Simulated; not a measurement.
Start of a relaxation of SnS₂:

```cif
data_structure
_symmetry_space_group_name_H-M 'R-3m:H'
_symmetry_Int_Tables_number 166
_cell_length_a 3.6537
_cell_length_b 3.6537
_cell_length_c 18.2375
_cell_angle_alpha 90.000
_cell_angle_beta 90.000
_cell_angle_gamma 120.000
_cell_volume 210.84
loop_
_atom_site_label
_atom_site_type_symbol
_atom_site_symmetry_multiplicity
_atom_site_Wyckoff_symbol
_atom_site_fract_x
_atom_site_fract_y
_atom_site_fract_z
_atom_site_occupancy
Sn1 Sn 3 a 0.00000 0.00000 0.00000 1
S1 S 6 c 0.33333 0.66667 0.92477 1
```

Computed with an electronic-structure code, DFT PBE, scalar-relativistic, plane waves, PAW. Cutoff 420 eV, Gaussian smearing, Γ-centred meshes. Cell and atoms relax first on a coarse mesh and then on a converged one. In between, the cell is made exact in the group found at 0.06 Å. The steps can't lower the symmetry of their start. No spin polarisation.

A guess keeps its type if space group and coordination stay and the shape of the cell changes little (axis ratios within about 15 %, angles within 6°); the volume may change.

Q: Does this structure survive the relaxation?

A: It keeps its type. The symmetry stays R-3m (No. 166). The end has the cadmium chloride type. The volume per atom grows by 19.1 %, from 23.4 to 27.9 Å³. The shortest distance goes from 2.52 Å (Sn–S) to 2.60 Å (Sn–S). The ratio c/a of the conventional cell changes by a factor of 1.14. Counting neighbours within 15 % of an atom's shortest distance, the start has S 3, Sn 6 and the end S 3, Sn 6.

The last run used a 9×9×9 mesh for its 3-atom cell and Gaussian smearing of 0.02 eV. Weakly bound directions are ill-defined at this level, which has no dispersion term. A structure relaxed within its symmetry needn't be a true minimum.

Wall time of the runs with 3 atoms in the input, where recorded: PBE single point, 5.9 s; PBE cell relaxation (2 runs), 22 to 52 s each. They ran on one thread of Intel Xeon Platinum 8375C (Ice Lake). Launch command: `dft run input.yaml --threads 1 --pin off --max-ram 2048MiB --backend cpu --events-out ev --progress --plain --runs-dir out`. Each time covers all that its run computed. The hosts were shared, so the times are rough. The program was a development build.
